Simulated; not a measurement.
## Property card for HRh

The calculation used DFT PBE, scalar-relativistic, plane waves, PAW.

Settings: cutoff 420 eV, Γ-centred mesh 22×22×22 on the computed 2-atom cell, Gaussian smearing of 0.10 eV; collinear spin from starting moments 0.0 0.5 μB.

The structure is relaxed at this level of theory with its symmetry kept, and needn't be the ground state of this composition.

```cif
data_structure
_symmetry_space_group_name_H-M 'F-43m'
_symmetry_Int_Tables_number 216
_cell_length_a 4.1511
_cell_length_b 4.1511
_cell_length_c 4.1511
_cell_angle_alpha 90.000
_cell_angle_beta 90.000
_cell_angle_gamma 90.000
_cell_volume 71.53
loop_
_atom_site_label
_atom_site_type_symbol
_atom_site_symmetry_multiplicity
_atom_site_Wyckoff_symbol
_atom_site_fract_x
_atom_site_fract_y
_atom_site_fract_z
_atom_site_occupancy
H1 H 4 a 0.00000 0.00000 0.00000 1
Rh1 Rh 4 d 0.25000 0.25000 0.75000 1
```

| Quantity | Value |
| --- | --- |
| Space group | F-43m (No. 216) |
| Volume per atom | 8.94 Å³ |
| Formation energy from the elements' standard states (uncorrected) | +0.090 eV/atom |
| Kohn–Sham band gap | none (metal) |
| Density of states at the Fermi level | 1.4 states/eV per cell |
| Orbital (Löwdin) character within 0.5 eV of the Fermi level | Rh 4d 97 % |
| Bader charge by site (e) | H (1 in the cell) -0.16, Rh (1 in the cell) 0.16 |
| Total moment | 0.58 μB per cell |
| Moment by site (μB) | Rh2 0.43 |

Only this magnetic start was tried.

The cell was found from a structure generator's guess, not taken from experiment. Löwdin shares on free-atom orbitals overweight diffuse shells.

Time and hardware: of two of the runs behind this (inputs of 2 atoms), the shorter took 48 s of wall time and the longer 89 s, on one thread of Arm Neoverse V1. Among them: PBE cell relaxation, 89 s. Launch command: `dft run input.yaml --threads 1 --pin off --max-ram 2048MiB --backend cpu --events-out ev --progress --plain --runs-dir out`. The hosts were shared, so the times are rough. The program was a development build.
